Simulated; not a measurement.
Lu3Si2N3 under compression: one row to predict

The cell was found from a proposed guess, not taken from experiment.

Theory: DFT PBE, scalar-relativistic, plane waves, PAW. Settings of the last relaxation (8-atom cell): 420 eV, 12×12×12 k points, Gaussian smearing of 0.10 eV, no spin polarisation.

```
Lu Si N
1.0
    -1.71658    1.71658    9.23427
     1.71658   -1.71658    9.23427
     1.71658    1.71658   -9.23427
Lu Si N
3 2 3
Direct
  0.00000 0.00000 0.00000
  0.37580 0.37580 0.00000
  0.62420 0.62420 0.00000
  0.22702 0.22702 0.00000
  0.77298 0.77298 0.00000
  0.12825 0.12825 0.00000
  0.87175 0.87175 0.00000
  0.50000 0.50000 0.00000
```

The cell was set to several volumes, with shape and atoms relaxed at each where symmetry leaves them free. Pressure is positive in compression, and energies count from the lowest row. No row has a gap on its mesh.

```
row  V (Å³/atom)  P (GPa)  ΔE (meV/atom)
  1       11.972    25.45          115.5
  2       12.381        ?              ?
  3       12.789    10.66           25.6
  4       13.197     4.89            6.0
  5       13.605    -0.01            0.0
  6       14.013    -4.16            5.5
  7       14.421    -7.66           20.7
  8       14.965   -11.46           53.5
```

Problem. Find B = −V·ΔP/ΔV from rows 4 and 6 and from rows 1 and 3, and from the two its slope B′ and its value B0 at zero pressure.

Solution. Rows 4 and 6 give −(13.197 + 14.013)/2 × (-4.16 − (4.89))/(14.013 − 13.197) = 150.9 GPa at a mean pressure of 0.36 GPa. Rows 1 and 3 give −(11.972 + 12.789)/2 × (10.66 − (25.45))/(12.789 − 11.972) = 224.1 GPa at a mean pressure of 18.05 GPa. So B′ = (224.1 − 150.9)/(18.05 − (0.36)) = 4.14 and B0 = 150.9 − 4.14 × (0.36) = 149.4 GPa. A third-order Birch–Murnaghan fit to all the energies gives B0 = 149.8 GPa and B′ = 4.5.

Problem. Estimate the pressure and energy of row 2.

Solution. From row 5, V0 = 13.605 × (1 + (-0.01)/149.4) = 13.604 Å³/atom. Murnaghan's form P = (B0/B′)·[(V0/V)^B′ − 1] gives (149.4/4.14) × [(13.604/12.381)^4.14 − 1] = 17.21 GPa; the computed pressure is 17.46 GPa, so the estimate is off by -0.25 GPa. The work of compression from row 3, with the mean of the two pressures, gives ΔE = 25.6 + (17.21 + 10.66)/2 × (12.789 − 12.381)/160.2 × 1000 = 61.1 meV/atom (1 eV/Å³ = 160.2 GPa); the computed value is 61.1 meV/atom.

All volumes keep the k mesh of the relaxed cell. A later test with randomly moved atoms came back to the same energy, though modes that don't fit the test's cell weren't probed.

Wall times with 8 atoms in the input, where recorded: PBE cell relaxation (2 runs), 88 s to 3.1 min each; PBE fixed-volume relaxation (7 runs), 3 to 3.5 min each. They ran on one thread of Intel Xeon 6975P-C (Granite Rapids). Launch command: `dft run input.yaml --threads 1 --pin off --max-ram 2560MiB --backend cpu --events-out ev --progress --plain --runs-dir out`. The times give a sense of scale, and aren't a controlled comparison. The hosts were shared, and the program was a development build.
